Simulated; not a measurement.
The calculation used DFT PBE, scalar-relativistic, plane waves, PAW. Settings: cutoff 420 eV, Γ-centred meshes spaced at most about 0.3 Å⁻¹, and about 0.25 Å⁻¹ or finer for metals (2π included), Gaussian smearing. No spin polarisation.

All energies are static (0 K, no zero-point motion).

Compare these two cells of Lu2Si2O, each relaxed at this level.

A.

```cif
data_structure
_symmetry_space_group_name_H-M 'P3m1'
_symmetry_Int_Tables_number 156
_cell_length_a 3.4148
_cell_length_b 3.4148
_cell_length_c 10.6786
_cell_angle_alpha 90.000
_cell_angle_beta 90.000
_cell_angle_gamma 120.000
_cell_volume 107.84
loop_
_atom_site_label
_atom_site_type_symbol
_atom_site_symmetry_multiplicity
_atom_site_Wyckoff_symbol
_atom_site_fract_x
_atom_site_fract_y
_atom_site_fract_z
_atom_site_occupancy
Lu1 Lu 1 a 0.00000 0.00000 0.63648 1
Lu2 Lu 1 a 0.00000 0.00000 0.05763 1
Si1 Si 1 c 0.66667 0.33333 0.25662 1
Si2 Si 1 c 0.66667 0.33333 0.85432 1
O1 O 1 b 0.33333 0.66667 0.56991 1
```

B.

```cif
data_structure
_symmetry_space_group_name_H-M 'P4/nmm:1'
_symmetry_Int_Tables_number 129
_cell_length_a 4.5275
_cell_length_b 4.5275
_cell_length_c 12.4891
_cell_angle_alpha 90.000
_cell_angle_beta 90.000
_cell_angle_gamma 90.000
_cell_volume 256.01
loop_
_atom_site_label
_atom_site_type_symbol
_atom_site_symmetry_multiplicity
_atom_site_Wyckoff_symbol
_atom_site_fract_x
_atom_site_fract_y
_atom_site_fract_z
_atom_site_occupancy
Lu1 Lu 2 b 0.00000 0.00000 0.50000 1
Lu2 Lu 2 c 0.00000 0.50000 0.86120 1
Si1 Si 2 a 0.00000 0.00000 0.00000 1
Si2 Si 2 c 0.00000 0.50000 0.64499 1
O1 O 2 c 0.00000 0.50000 0.49008 1
```

Question: Which is lower in energy, and by how much?

Answer: A is lower, by 0.34 eV/atom. A has space group P3m1 (No. 156), 21.6 Å³/atom and no gap on its mesh; B has space group P4/nmm (No. 129), 25.6 Å³/atom and no gap. Counting Lu or Si atoms around O (for each partner element, those within 1.25 times its shortest distance or 1.15 times the sum of covalent radii, where it is the nearest in units of that sum or under 1.3; a plus sign parts groups by distance over the sum of covalent radii), A has O 3 and B has O 4+1. Both come from invented guesses.

Weakly bound directions are ill-defined at this level, which has no dispersion term (P3m1), and this can change margins and order among such cells. Cells relaxed within their symmetry can be saddle points.
